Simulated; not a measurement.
Theory: DFT PBE, scalar-relativistic, plane waves, PAW. All cells share a 420 eV cutoff and Γ-centred k meshes spaced at most about 0.3 Å⁻¹ (about 0.25 or finer for metals, 2π included). No spin polarisation in the final relaxations.

Temperature and zero-point effects are left out.

Compare these two cells of Hf3Al2N5, each relaxed at this level.

A. Space group I4/mmm (No. 139), tetragonal, a = 3.125 Å, c = 22.128 Å. Hf on a site of symmetry 4/mmm has 6 N at 2.17–2.21 Å, 4 Hf at 3.12 Å and 8 Al at 3.14 Å; Hf on a site of symmetry 4mm has 6 N at 2.23–2.44 Å, 8 Hf at 3.06–3.12 Å and 4 Al at 3.15 Å; Al has 1 N at 1.93 Å, 5 N at 2.21–2.23 Å, 4 Al at 3.12 Å and 8 Hf at 3.14–3.15 Å; N on a site of symmetry 4mm is surrounded by 1 Hf at 2.17 Å, 4 Al at 2.21 Å and 1 Hf at 2.30 Å; N on a second site of symmetry 4mm has 1 Al at 1.93 Å, 4 Hf at 2.23 Å and 1 Hf at 2.44 Å; 1 more site not described.

B. Space group R-3m (No. 166), trigonal, a = 3.082 Å, c = 38.542 Å. Hf on a site of symmetry -3m has 6 N at 2.24 Å and 12 Hf at 3.08–3.22 Å; Hf on a site of symmetry 3m has 6 N at 2.22–2.30 Å, 9 Hf at 3.08–3.22 Å and 3 Al at 3.13 Å; Al is surrounded by 6 N at 2.10–2.13 Å, 9 Al at 2.94–3.08 Å and 3 Hf at 3.13 Å; N on a site of symmetry 3m has 6 Hf at 2.22–2.24 Å; N on a second site of symmetry 3m has 3 Al at 2.10 Å and 3 Hf at 2.30 Å; 1 more site not described.

Task: Which would you expect to be lower, and how large is the difference?

Result: B is lower, by 74 meV/atom. A has Hf and Al ordered on rock salt sites, space group I4/mmm (No. 139), 10.8 Å³/atom and no gap on its mesh; B has Hf and Al ordered on rock salt sites, space group R-3m (No. 166), 10.6 Å³/atom and no gap. Counting N atoms around Al and Hf (those within 1.25 times the shortest such distance or 1.15 times the sum of covalent radii, 1.27 where that leaves under three; a plus sign parts nearer from farther groups), A has Hf 6, Al 1+5 and B has Hf 6, Al 6. Both come from invented guesses.

These runs have no spin–orbit coupling, which can matter for Hf. Cells relaxed within their symmetry can be saddle points.

Timing: of two of the runs behind this (PBE cell relaxation; inputs of 10 atoms), the shorter needed 2.3 min of wall time and the longer 2.4 min, on 4 threads of Intel Xeon at 2.6 GHz (Ice Lake) or Intel Xeon at 2.8 GHz (Skylake/Cascade Lake). Launch command: `dft run input.yaml --threads 4 --pin off --max-ram 8192MiB --backend cpu --events-out ev --progress --plain --runs-dir out`. The hosts were shared, so the times are rough. The program was a development build.
